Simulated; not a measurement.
Na2Al2O: competing structures

These are results of an electronic-structure code, DFT PBE, scalar-relativistic, plane waves, PAW, not measurements. Settings: cutoff 420 eV, Γ-centred meshes spaced at most about 0.3 Å⁻¹, and about 0.25 Å⁻¹ or finer for metals (2π included), Gaussian smearing. Spin is collinear in cells that carry moments; the others ran without spin or lost their moments.

Formation energies are uncorrected and refer to the elements' standard structures at the same level (O₂ as a molecule).

Temperature and zero-point effects are left out. The comparison covers the computed candidates alone. The k mesh leaves some 4 meV/atom of noise in the energy of each metallic cell. Another magnetic order may lie lower.

Invented guesses were relaxed alike, and ends that match in structure, energy and magnetic state were merged. ΔE counts from the first row. Coordination counts Al or Na atoms around O (for each partner element, those within 1.25 times its shortest distance or 1.15 times the sum of covalent radii, where it is the nearest in units of that sum or under 1.3; the shortest distance is added where it is long for a bond). The ends were matched against large subsets of the Crystallography Open Database and the Materials Project, so a missing match doesn't prove that a structure is unreported.

```
#           reached from  type and space group  atoms  Å³/atom    coordination  ΔE (meV/atom)  gap on mesh (eV)           moments  in databases
1  TbAl2Ge2 type (P-3m1)       P-3m1 (No. 164)      5     17.9  O 6 from 2.2 Å              0              0.00              none      no match
2            random cell        R-3m (No. 166)      5     22.0             O 2            312              0.00              none      no match
3   La2Cu2I type (P-6m2)       P-6m2 (No. 187)      5     18.8  O 6 from 2.8 Å            342              0.00              none      no match
4  GdNi2P2 type (I4/mmm)      I4/mmm (No. 139)      5     21.9  O 8 from 2.8 Å            352              0.00  parallel, 0.4 μB      no match
5            random cell      P4/mmm (No. 123)      5     21.9  O 8 from 2.8 Å            355              0.00  parallel, 0.4 μB      no match
6            random cell      P6/mmm (No. 191)      5     22.8             O 6            434              0.00              none      no match
7            random cell      P4/mmm (No. 123)      5     29.3             O 4            661              0.00              none      no match
```

The lowest: Space group P-3m1 (No. 164), trigonal, a = 3.017 Å, c = 11.352 Å. Around Na lie 6 Na at 3.02 Å, 3 Al at 3.23 Å and 3 Na at 3.55 Å; Al has 3 O at 2.24 Å, 6 Al at 3.02 Å and 3 Na at 3.23 Å; around O lie 6 Al at 2.24 Å. Its energy over the elements is −0.42 eV/atom. Whether it is stable depends on the other phases of the system, which aren't compared here. An observed structure of this formula, if there is one, may be missing.

Space group P-3m1 (No. 164). a = 3.017 Å, b = 3.017 Å, c = 11.352 Å, α = 90.00°, β = 90.00°, γ = 120.00°
```tsv
atom	site	symmetry	x	y	z
Na	2d	3m.	0.6667	0.3333	0.3636
Al	2d	3m.	0.6667	0.3333	0.8760
O	1a	-3m.	0.0000	0.0000	0.0000
```

The second: Space group R-3m (No. 166), trigonal, a = 4.295 Å, c = 20.672 Å. Na is surrounded by 1 O at 2.31 Å, 3 Al at 3.06 Å and 3 Na at 3.37 Å; Al is surrounded by 3 O at 2.53 Å, 3 Al at 2.68 Å and 3 Na at 3.06 Å; around O lie 2 Na at 2.31 Å and 6 Al at 2.53 Å. Counting Al or Na atoms around O, the first has O 6 from 2.2 Å and the second has O 2. Cells relaxed within their symmetry can be saddle points. Some candidate types were left out of the draw beforehand, so a known form may be missing.
